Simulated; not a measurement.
All numbers below come from an electronic-structure code, DFT PBE, scalar-relativistic, plane waves, PAW. Cutoff 420 eV, Γ-centred meshes of about 0.25 Å⁻¹ or finer for metals and 0.3 Å⁻¹ for insulators (2π included), Gaussian smearing. No spin polarisation.

These are static total energies at zero pressure.

Two forms of Mg₂GeN₂ were relaxed alike.

A. Space group C2/c (No. 15), monoclinic, a = 9.055 Å, b = 5.150 Å, c = 5.619 Å, β = 100.4°. Mg has 4 N at 2.10–2.27 Å, 2 Mg at 2.82 Å and 2 Ge at 2.84–3.00 Å; Ge is surrounded by 2 N at 1.93 Å, 2 N at 2.41 Å and 4 Mg at 2.84–3.00 Å; around N lie 1 Ge at 1.93 Å, 4 Mg at 2.10–2.27 Å and 1 Ge at 2.41 Å.

B. Space group I4/mmm (No. 139), tetragonal, a = 3.107 Å, c = 12.398 Å. Around Mg lie 5 N at 2.20–2.22 Å; around Ge lie 2 N at 1.91 Å; around N lie 1 Ge at 1.91 Å and 5 Mg at 2.20–2.22 Å.

Question: Which would you expect to be lower, and how large is the difference?

Answer: B is lower, by 93 meV/atom. A has space group C2/c (No. 15), 12.9 Å³/atom and a gap of 0.88 eV on its mesh; B has space group I4/mmm (No. 139), 12.0 Å³/atom and no gap. Counting N atoms around Ge and Mg (those within 1.25 times the shortest such distance or 1.15 times the sum of covalent radii; a plus sign parts nearer from farther groups), A has Mg 4, Ge 2+2 and B has Mg 5, Ge 2. The denser one is the lower, and pressure would at first widen the difference. Both come from trial cells of a structure search, whose lowest cell (R3m, 13.7 Å³/atom) lies 169 meV/atom below the lower of the two.

Kohn–Sham gaps at this level usually fall short of measured ones. The zero gap of I4/mmm may come from the functional, which often closes small gaps. Cells relaxed within their symmetry can be saddle points. Some candidate types were left out of the draw beforehand, so a known form may be missing.

Charge balance with Mg²⁺ and N³⁻ leaves germanium as Ge(II), with a 4s² pair to accommodate. In C2/c, two short Ge–N bonds and two much weaker contacts at 2.41 Å suit a lone pair with mixed 4s–4p character, in keeping with the gap. In I4/mmm, germanium lies at an inversion centre between two nitrogens, so the pair cannot become stereochemically active by on-site s–p mixing. Germanium states probably broaden within the layers instead, which would make the missing gap more than a functional artefact.

That I4/mmm is nevertheless lower suggests that its fuller Mg–N coordination, with the larger electrostatic attraction this brings, outweighs the cost at germanium. Density itself is not the reason, since the still lower R3m cell is the least dense of the three. The ordering therefore ranks two arrangements that both lie above a lower cell, and does not identify the ground state. Nor does it show that Ge(II) would resist disproportionation or that the compound would survive against competing nitrides.

Run times: 3 of the runs behind this (PBE cell relaxation; inputs of 5 to 10 atoms) took 2.2 to 3.7 min of wall time each, on one thread of Arm Neoverse V2. Launch command: `dft run input.yaml --threads 1 --pin off --max-ram 2560MiB --backend cpu --events-out ev --progress --plain --runs-dir out`. The hosts were shared with other jobs. The program was a development build.
